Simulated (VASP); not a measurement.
NaHg:

```xyz
2
Lattice="3.9429 0.0000 0.0000 0.0000 3.9429 0.0000 0.0000 0.0000 3.6126" Properties=species:S:1:pos:R:3 pbc="T T T"
Na    0.0000    0.0000    0.0000
Hg    1.9714    1.9714    0.0000
```

The cell was built by a generator and needn't be a form met in nature.

* Program: VASP 6.6.1
* Task: relaxation of cell and atoms
* Functional: PBE
* Potentials or basis: VASP PAW PBE potentials, release 64 (Na_pv, Hg)
* Cutoff: 600 eV
* k mesh: 7 × 7 × 7
* Occupations: methfessel-paxton, width 0.2 eV
* Spin: no spin polarisation

At the start: pressure 4.5 GPa; volume 28.08 Å³/atom.

Problem. How do energy, volume and symmetry change on relaxing?

Solution. Over 11 steps the energy falls by 174.4 meV/atom and the volume is 30.59 Å³/atom (+8.9 %); space group P4/mmm (No. 123, to 0.05 Å).

Step by step:
| step | energy change (eV) | largest force (eV/Å) | pressure (GPa) | volume (Å³) |
| --- | --- | --- | --- | --- |
| 1 | 0.0000 | 0.0000 | 4.50 | 56.16 |
| 2 | -0.2464 | 0.0000 | 0.93 | 62.66 |
| 3 | -0.2978 | 0.0000 | -0.18 | 66.44 |
| 4 | -0.2836 | 0.0000 | -1.38 | 74.13 |
| 5 | -0.3075 | 0.0000 | -0.80 | 69.54 |
| 6 | -0.3076 | 0.0000 | -0.76 | 69.09 |
| 7 | -0.3222 | 0.0000 | -0.64 | 67.52 |
| 8 | -0.3473 | 0.0000 | -0.21 | 62.81 |
| 9 | -0.3487 | 0.0000 | -0.08 | 61.50 |
| 10 | -0.3487 | 0.0000 | -0.03 | 61.35 |
| 11 | -0.3488 | 0.0000 | 0.01 | 61.18 |

Final structure:
```cif
data_structure
_symmetry_space_group_name_H-M 'P 1'
_symmetry_Int_Tables_number 1
_cell_length_a 4.4473
_cell_length_b 4.4473
_cell_length_c 3.0935
_cell_angle_alpha 90.000
_cell_angle_beta 90.000
_cell_angle_gamma 90.000
_cell_volume 61.18
loop_
_atom_site_label
_atom_site_type_symbol
_atom_site_fract_x
_atom_site_fract_y
_atom_site_fract_z
_atom_site_occupancy
Na1 Na 0.00000 0.00000 0.00000 1
Hg1 Hg 0.50000 0.50000 0.00000 1
```

Time and hardware: the PBE cell relaxation behind this (2 atoms in its input) needed 2.5 min on one MPI rank of Intel Xeon Platinum 8488C (Sapphire Rapids). Command: `mpirun -np 1 vasp_std > vasp.out`. The host was shared, so the time is rough.
